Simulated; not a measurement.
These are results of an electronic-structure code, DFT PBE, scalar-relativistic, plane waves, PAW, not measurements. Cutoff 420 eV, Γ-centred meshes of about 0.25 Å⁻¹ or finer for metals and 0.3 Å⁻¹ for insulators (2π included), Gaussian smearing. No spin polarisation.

Structures of SnGe2, relaxed with PBE:

A.

Space group P-3m1 (No. 164). a = 4.292 Å, b = 4.292 Å, c = 10.534 Å, α = 90.00°, β = 90.00°, γ = 120.00°
| atom | site | symmetry | x | y | z |
| --- | --- | --- | --- | --- | --- |
| Sn | 2c | 3m. | 0.0000 | 0.0000 | 0.8636 |
| Ge | 2d | 3m. | 0.3333 | 0.6667 | 0.7734 |
| Ge | 2d | 3m. | 0.3333 | 0.6667 | 0.5363 |

B.

Space group P-3m1 (No. 164). a = 4.278 Å, b = 4.278 Å, c = 10.655 Å, α = 90.00°, β = 90.00°, γ = 120.00°
```json
{"atom": "Sn", "site": "2d", "symmetry": "3m.", "x": "0.3333", "y": "0.6667", "z": "0.5595"}
{"atom": "Ge", "site": "2c", "symmetry": "3m.", "x": "0.0000", "y": "0.0000", "z": "0.8822"}
{"atom": "Ge", "site": "2d", "symmetry": "3m.", "x": "0.3333", "y": "0.6667", "z": "0.8115"}
```

With PBE the energies per atom relative to A are: B +51 meV.

Problem. What do the differences become with r2SCAN (500 eV) at these PBE geometries?

Solution. The order stays A < B.

```tsv
cell	group	coarse PBE screen (meV/atom, to 10)	PBE, fine mesh (meV/atom)	r2SCAN at the PBE cell (meV/atom)	r2SCAN pressure (GPa)	gap PBE (eV)	gap r2SCAN (eV)
A	P-3m1	0	0	0	-2.3	0.00	0.00
B	P-3m1	40	51	66	-2.2	0.00	0.00
```

Energies count from A, gaps are read on the mesh, and pressure is positive in compression.

Even the lowest cell shown lies +0.04 eV/atom against the elements' standard structures at this level. The zero gap of P-3m1 at 28.0 Å³/atom, P-3m1 at 28.1 Å³/atom may come from the functional, which often closes small gaps. With atoms moved at random, A came back. B had no clear such test and can be a saddle point.

Wall time of the runs, where recorded: r2SCAN single point (2 runs, 6 atoms), 1.9 min each on one thread; PBE cell relaxation (2 runs, 6 atoms), 5.1 to 7.5 min each on one thread; PBE phonon run, 24 min on 3 threads. They ran on Intel Xeon at 2.5 GHz (Skylake/Cascade Lake). Launch command of the longest: `dft run input.yaml --threads 3 --pin off --max-ram 7680MiB --backend cpu --events-out ev --progress --plain --runs-dir out`. The times give a sense of scale, and aren't a controlled comparison. The hosts were shared with other jobs. The program was a development build.
